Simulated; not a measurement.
## Stiffness of GeS from strained cells

```
CELL_PARAMETERS angstrom
0.00000 2.71803 2.71803
2.71803 0.00000 2.71803
2.71803 2.71803 0.00000
ATOMIC_POSITIONS crystal
Ge 0.00000 0.00000 0.00000
S 0.50000 0.50000 0.50000
```

Atom numbers follow the list: Ge1, S2.

Conventional cell: a = 5.436 Å, b = 5.436 Å, c = 5.436 Å, α = 90.00°, β = 90.00°, γ = 90.00°. Around Ge (atom 1) lie 6 S at 2.72 Å. S (atom 2) is surrounded by 6 Ge at 2.72 Å.

The cell was built from the rocksalt type and relaxed in the same program, and has space group Fm-3m; it needn't be a known or the stable phase.

All numbers below come from DFT, PBE, all-electron LAPW, scalar-relativistic.

Sampling and basis: a Γ-centred 14×14×14 k mesh, Fermi–Dirac smearing of 0.05 eV, basis error target 1 meV/atom, no spin polarisation.

The unstrained cell is at 0.01 GPa. Large strains and very small stresses are left out. Each strain is applied once, with fractional coordinates held (clamped ions), and σ below is the change of stress, positive in tension. One finite strain gives stress–strain coefficients at this pressure with an error of the order of the strain times third-order constants, a few per cent for each per cent of strain.

With equal xy, yz and zx engineering shear strains of +1.5 %, the run gives σxy = 0.52 GPa and γxy = 2εxy = 0.0150. Which stiffness follows?

C44 (clamped ions) = σxy/γxy = 35 GPa.

With z strained by +1.5 % at fixed volume, the run gives σzz − σxx = 3.36 GPa and εzz − εxx = 0.0224. Which stiffness follows?

C11 − C12 = (σzz − σxx)/(εzz − εxx) = 150 GPa.

Scaling the volume by 0.9750 and 1.0250 gives 1.69 GPa and -1.48 GPa. Combine this with the best C11 − C12 to estimate C11 and C12.

B = −ΔP/Δln V = 63.3 GPa = (C11 + 2 C12)/3; with C11 − C12 = 149.8 GPa, C11 = B + (2/3)(C11 − C12) = 163 GPa and C12 = B − (C11 − C12)/3 = 13 GPa.

Cost: 5 timed runs behind this (inputs of 2 atoms) needed 14 to 35 s of wall time each (median 19 s), on one thread (processor not recorded). The program was a development build.
